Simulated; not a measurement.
## Stability of a relaxed cell of SrMg4Be3

Atoms and cell were relaxed at zero pressure (11.5 % in volume from the start). The relaxed cell:

```
Sr Mg Be
1.0
     4.36289    0.00000    0.00000
     0.00000    4.36289    0.00000
     0.00000    0.00000    8.78028
Sr Mg Be
1 4 3
Direct
  0.00000 0.00000 0.00000
  0.00000 0.50000 0.32600
  0.50000 0.00000 0.32600
  0.00000 0.50000 0.67400
  0.50000 0.00000 0.67400
  0.00000 0.00000 0.50000
  0.50000 0.50000 0.12366
  0.50000 0.50000 0.87634
```

Space group P4/mmm (No. 123); conventional cell a = 4.363 Å, b = 4.363 Å, c = 8.780 Å, α = 90.00°, β = 90.00°, γ = 90.00°.

All energies were calculated with an electronic-structure code (PBE; 420 eV; 8×8×4 Γ-centred mesh; fermi-dirac occupations of width 0.053 eV). Spin: none; no U, no spin-orbit coupling.

Q: Where does it lie against the elements?

A: 0.288 eV an atom at 0 K against the elements' lowest computed crystals and the free molecules of gases, with no empirical correction.

Q: Is it stable against splitting into other phases?

A: Among the phases that we computed and relaxed alike, the lowest mixture with other formulas is 40 % SrBe13 + 33 % Sr$_{6}$Mg$_{23}$ + 27 % Sr₂Mg₁₇ (shares of atoms). The cell lies 346 meV an atom above it, so it would gain by splitting into them.

The start was: a known structure type with other elements put in, at an estimated volume. An invented cell need not be a known compound.

Caveats: differences under 20 meV an atom lie within the error of meshes and cutoff; the relaxation keeps the start's symmetry, so a distorted cell may lie lower.

Cost: the run behind this (8 atoms in its input) took 97 s (wall time) on 2 threads of Arm Neoverse V1, with a peak memory of 0.53 GiB. Command: `dft run input.yaml --threads 2 --pin off --max-ram 2560MiB --backend cpu --events-out ev --progress --plain --runs-dir out`. The host was shared, so the time is rough. The program was a development build.
